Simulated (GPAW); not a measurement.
## PtRh in GPAW: the effect of target pressure

PtRh:

```
CELL_PARAMETERS angstrom
0.00000 2.43486 2.43486
2.43486 0.00000 2.43486
2.43486 2.43486 0.00000
ATOMIC_POSITIONS crystal
Rh 0.50000 0.50000 0.50000
Pt 0.00000 0.00000 0.00000
```

The cell was built by a generator and needn't be a form met in nature.

Alike in all runs:

| Item | Value |
| --- | --- |
| Program | GPAW 26.7.0 |
| Task | relaxation of cell and atoms |
| Functional | PBE |
| Potentials or basis | GPAW PAW data sets (gpaw-data 1.2.1) |
| Cutoff | 600 eV |
| Basis | pw |
| k mesh | 9 × 9 × 9 |
| Occupations | fermi-dirac, width 0.05 eV |
| Spin | no spin polarisation |

Each run relaxes the cell or the atoms first.

```tsv
target pressure	target pressure	relaxed volume (Å³/atom)
0 GPa	-	17.30
2 GPa	2 GPa	17.12
5 GPa	5 GPa	16.86
10 GPa	10 GPa	16.47
20 GPa	20 GPa	?
30 GPa	30 GPa	15.33
```

Question: What does the run with target pressure 20 GPa give?

Answer: Relaxed volume 15.85 Å³/atom.

Worked out: In Murnaghan's law V^(-B') rises as a straight line in P. The other rows fit best with B' = 5.1, V0 = 17.30 Å³/atom and B0 = 179 GPa, which gives 15.84 Å³/atom at 20 GPa, against the run's 15.85.

Caveats: the real-space grid changes only in steps as the cell moves; the volume moved by over 15 % at a fixed basis, so the end points are rough (some runs).

Timing: 6 timed runs behind this (PBE cell relaxation; inputs of 2 atoms) took 66 s to 2.1 min of wall time each (median 1.8 min), on one thread of Arm Neoverse V1. The hosts were shared with other jobs.
